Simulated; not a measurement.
An input (plane waves, PAW) for EuSi, relaxed from a CsCl-type start to space group P4/mmm (read at 0.02 Å) that has something wrong with it:

```yaml
crystal:
  lattice:
    - [3.3721736271, 0.0, 0.0]
    - [0.0, 3.3721736271, 0.0]
    - [0.0, 0.0, 8.2711515893]
  atoms:
    - { symbol: Eu, position: [0.0, 0.0, 0.0], spin: 2.0 }
    - { symbol: Si, position: [0.5, 0.5, 0.2500025414] }
    - { symbol: Eu, position: [0.0, 0.0, 0.5], spin: -7.0 }
    - { symbol: Si, position: [0.5, 0.5, 0.7499974586] }
basis:
  ecutwfc: 420
  ecutrho_ratio: 4
kpoints:
  mp_grid: { grid: [10, 10, 5] }
hamiltonian:
  xc: pbe
scf:
  occupations: { method: gaussian, width: 0.05 }
  max_iter: 100
output:
  forces: true
  stress: true
```

Launched as:
```sh
dft run input.yaml --threads 2 --pin off --max-ram 2662MiB --backend cpu --events-out ev --progress --plain --runs-dir out
```

**Question.** What is wrong with it?

**Answer.** A moment without spin polarisation. Against the sound input: magnetization: {"spin_polarized": true} → null; crystal.atoms[0].spin: 2.0 (the cap on iterations is only a precaution).

What the program printed:

```
Error: inconsistent input (magnetization.spin_polarized): false but per-atom `spin:`, `per_species`, `initial_magnetization`, `magnetic_field`, or `spin_locking` is set
```

The input was refused before any iteration. It ran for 0.02 s on 2 threads of Arm Neoverse V2, with other jobs on the host, peak memory 0.03 GiB. The run before the change (PBE, 420 eV, 10×10×5 mesh) gave:

| run | P (GPa) | gap on the mesh (eV) | cell moment (μB) | largest force component (eV/Å) |
| --- | --- | --- | --- | --- |
| sound | 0.0 | metal | 0.00 | 0.000 |

This is a trial structure made by placing the elements on a prototype's sites, so it needn't be the stable form.

Of that run: Without a U the 4f levels of Eu lie too near the Fermi level, so their share of the states there, and what hangs on it, is overstated. The run wasn't fully tested for a lower electronic state.
